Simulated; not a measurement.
GeClI (Janus 2H monolayer) at its r2SCAN geometry, run in a PAW code at 3 levels of theory. Spin-unpolarised throughout. Whether this structure exists isn't addressed.

The LDA input:
```yaml
crystal:
  lattice:
    - [3.9718561911, 0.0, 0.0]
    - [-1.9859280956, 3.4397283617, 0.0]
    - [0.0, 0.0, 29.9669663992]
  atoms:
    - { symbol: Ge, position: [0.3333333333, 0.6666666667, 0.3048532782] }
    - { symbol: Cl, position: [0.6666666667, 0.3333333333, 0.3569179195] }
    - { symbol: I, position: [0.6666666667, 0.3333333333, 0.2392209027] }
  periodic: [true, true, false]
kpoints:
  mp_grid: { grid: [12, 12, 1] }
  band_path:
    path: [[0.0, 0.0, 0.0], [0.5, 0.0, 0.0], [0.3333333333, 0.3333333333, 0.0]]
    npoints: 1
hamiltonian:
  xc: lda
scf:
  occupations: { method: fixed }
  n_extra_bands: 4
output:
  forces: true
  stress: true
  eigenvalues: true
```

Main results, then, where recorded, the levels near the gap in eV from the Fermi energy (columns number the bands from 0), one row a point of the path (Γ, M, K):
```
Crystal: 3 atoms, lattice volume = 409.412 Å³
Symmetry: 6 space group operations
Space group: P3m1 (ITA 156)
```
```
Basis set: ecut = 420 eV, 8057 PW (Γ)
Bands: 23, of which v1, the nominal top of the filled ones, is band 19 counted from 1 (18 counted from 0)
k-points: 19 of 144 (time reversal used)
Free energy (F): -12616.633793 eV
Fermi energy:    -6.781299 eV
--- Forces (eV/Å), atoms counted from 1 ---
  atom   1  Ge      0.00000      0.00000      0.02581
  atom   2  Cl      0.00000      0.00000    -0.34263
  atom   3  I       0.00000      0.00000      0.31654
--- 2D stress c σ (N/m, compression-positive) ---
       -1.730599       0.000000       0.000000
        0.000000      -1.730599       0.000000
        0.000000       0.000000       0.000000
  P = ½ c Tr σ = -1.7306 N/m
```
```tsv
band_16	band_17	band_18	band_19	band_20	band_21
-0.853	0.000	0.000	2.948	3.296	3.296
-1.208	-0.853	-0.746	2.398	3.476	3.788
-2.198	-0.766	-0.530	2.350	4.161	4.306
```

The LDA gap is indirect, 2.35 eV (Γ to K), below the direct gap of 2.88 eV at K.

HSE06. Against the first input these blocks differ (the band path and keys that only write files left aside):
```yaml
kpoints:
  mp_grid: { grid: [6, 6, 1] }
hamiltonian:
  xc: hse06
```

```
Basis set: ecut = 420 eV, 8057 PW (Γ)
Bands: 23, of which v1, the nominal top of the filled ones, is band 19 counted from 1 (18 counted from 0)
k-points: 7 of 36 (time reversal used)
Exchange kernel: α = 0.2500, screened, ω = 0.2079 Å⁻¹, Wigner–Seitz truncation, v(0) = 1046.7621 eV·Å³, q-mesh 6×6×1
hybrid outer 1: dexx = +9.348e-3 eV, tail = 5.40e-5 eV
hybrid outer 2: dexx = +6.631e-7 eV, tail = 2.03e-8 eV, Δε = 2.83e-3 eV, ΔF = 1.66e-2 eV/Å
hybrid outer 3: dexx = +2.142e-10 eV, tail = 3.26e-10 eV, Δε = 3.35e-5 eV, ΔF = 5.85e-5 eV/Å
Free energy (F): -12894.568378 eV
Fermi energy:    -7.222518 eV
--- Forces (eV/Å), atoms counted from 1 ---
  atom   1  Ge      0.00000      0.00000      0.03465
  atom   2  Cl      0.00000      0.00000    -0.09326
  atom   3  I       0.00000      0.00000      0.05861
--- 2D stress c σ (N/m, compression-positive) ---
        0.018419       0.000000       0.000000
        0.000000       0.018419       0.000000
        0.000000       0.000000       0.000000
  P = ½ c Tr σ = 0.0184 N/m
```
```tsv
band_16	band_17	band_18	band_19	band_20	band_21
-0.753	0.000	0.000	4.003	4.260	4.260
-1.320	-0.945	-0.786	3.305	4.449	4.782
-2.424	-0.914	-0.474	3.211	5.192	5.401
```

With HSE06 the valence top lies at Γ and the conduction bottom at K, 3.21 eV higher; the smallest vertical gap, at K, is 3.69 eV. The mean stress, 0.0 N/m, is small, and the program warns that its thresholds are loose for a hybrid's stress.

r2SCAN0. Against the first input these blocks differ (the band path and keys that only write files left aside):
```yaml
kpoints:
  mp_grid: { grid: [6, 6, 1] }
hamiltonian:
  xc: r2scan0
```

```
Basis set: ecut = 500 eV, 10447 PW (Γ)
Bands: 23, of which v1, the nominal top of the filled ones, is band 19 counted from 1 (18 counted from 0)
k-points: 7 of 36 (time reversal used)
Exchange kernel: α = 0.2500, full range, Wigner–Seitz truncation, v(0) = 20498.7422 eV·Å³, q-mesh 6×6×1
hybrid outer 1: dexx = +8.668e-3 eV, tail = 4.81e-5 eV
hybrid outer 2: dexx = +6.327e-7 eV, tail = 1.65e-8 eV, Δε = 2.39e-3 eV, ΔF = 1.41e-2 eV/Å
hybrid outer 3: dexx = +2.428e-10 eV, tail = 3.62e-10 eV, Δε = 7.08e-5 eV, ΔF = 2.26e-4 eV/Å
Free energy (F): -12914.438696 eV
Fermi energy:    -7.791877 eV
--- Forces (eV/Å), atoms counted from 1 ---
  atom   1  Ge      0.00000      0.00000      0.01190
  atom   2  Cl      0.00000      0.00000    -0.09986
  atom   3  I       0.00000      0.00000      0.08795
--- 2D stress c σ (N/m, compression-positive) ---
       -0.175475       0.000000       0.000000
        0.000000      -0.175475       0.000000
        0.000000       0.000000       0.000000
  P = ½ c Tr σ = -0.1755 N/m
```
```tsv
band_16	band_17	band_18	band_19	band_20	band_21
-0.721	0.000	0.000	4.965	5.114	5.114
-1.364	-0.975	-0.798	4.182	5.368	5.675
-2.501	-0.960	-0.452	4.067	6.113	6.354
```

With r2SCAN0 the valence top lies at Γ and the conduction bottom at K, 4.07 eV higher; the smallest vertical gap, at K, is 4.52 eV. The mean stress, -0.2 N/m, is small, and the program warns that its thresholds are loose for a hybrid's stress.

The hybrids run on coarser meshes, which limits their stresses and small splittings of levels.

Totals of different functionals can't be compared.

Spin-orbit coupling is left out, which matters wherever the heavy atoms make up the band edges.

Cost: 6 timed runs behind this (inputs of 3 atoms) needed 11 s to 7.4 min of wall time each (median 65 s), on 4 threads of Arm Neoverse N1. For example: LDA single point, 11 s; r2SCAN relaxation, 53 s; HSE06 single point, 7 min; r2SCAN0 single point, 7.4 min. Launch command: `dft run input.yaml --threads 4 --pin off --max-ram 5529MiB --backend cpu --events-out ev --progress --plain --runs-dir out`. This isn't a like-for-like benchmark. The hosts were shared, and the program was a development build.
